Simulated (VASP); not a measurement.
The system is TiAs.

```
Ti As
1.0
     1.82687   -2.42817    0.00000
     1.82687    2.42817    0.00000
     0.00000    0.00000    3.54223
Ti As
1 1
Direct
  0.00000 0.00000 0.00000
  0.50000 0.50000 0.50000
```

The cell was built by a generator and needn't be a form met in nature.

```yaml
Program: VASP 6.6.1
Task: single point
Functional: PBE
Potentials_or_basis: VASP PAW PBE potentials, release 64 (Ti_sv, As)
Cutoff: 520 eV
k_mesh: 9 × 9 × 8
Occupations: fermi-dirac, width 0.05 eV
Spin: no spin polarisation
```

On this cell: pressure 6.8 GPa; largest force under 0.003 eV/Å; band gap on the k mesh none (metal or under the smearing width).

The same run follows on a disturbed copy (atoms moved at random, drawn with an rms of 0.05 Å):

```
Ti As
1.0
     1.82687   -2.42817    0.00000
     1.82687    2.42817    0.00000
     0.00000    0.00000    3.54223
Ti As
1 1
Direct
  0.00534 0.00093 0.01768
  0.48662 0.49587 0.49378
```

Task: What changes?

Result: The energy (extrapolated to zero smearing) moves by +22.9 meV/atom; pressure 7.6 GPa; largest force 0.978 eV/Å; band gap on the k mesh none (metal or under the smearing width).

Forces on the atoms (eV/Å):
```
Ti  -0.452 -0.052 -0.866
As   0.452  0.052  0.866
```

Stress tensor (GPa, compression positive):
```
 8.10  0.05  0.83
 0.05  7.40 -0.09
 0.83 -0.09  7.35
```

Timing: of two timed runs behind this (PBE single point; inputs of 2 atoms), the shorter took 27 s of wall time and the longer 59 s, on one MPI rank of Intel Xeon Platinum 8488C (Sapphire Rapids). Launch command: `mpirun -np 1 vasp_std > vasp.out`. The hosts were shared, so the times are rough.
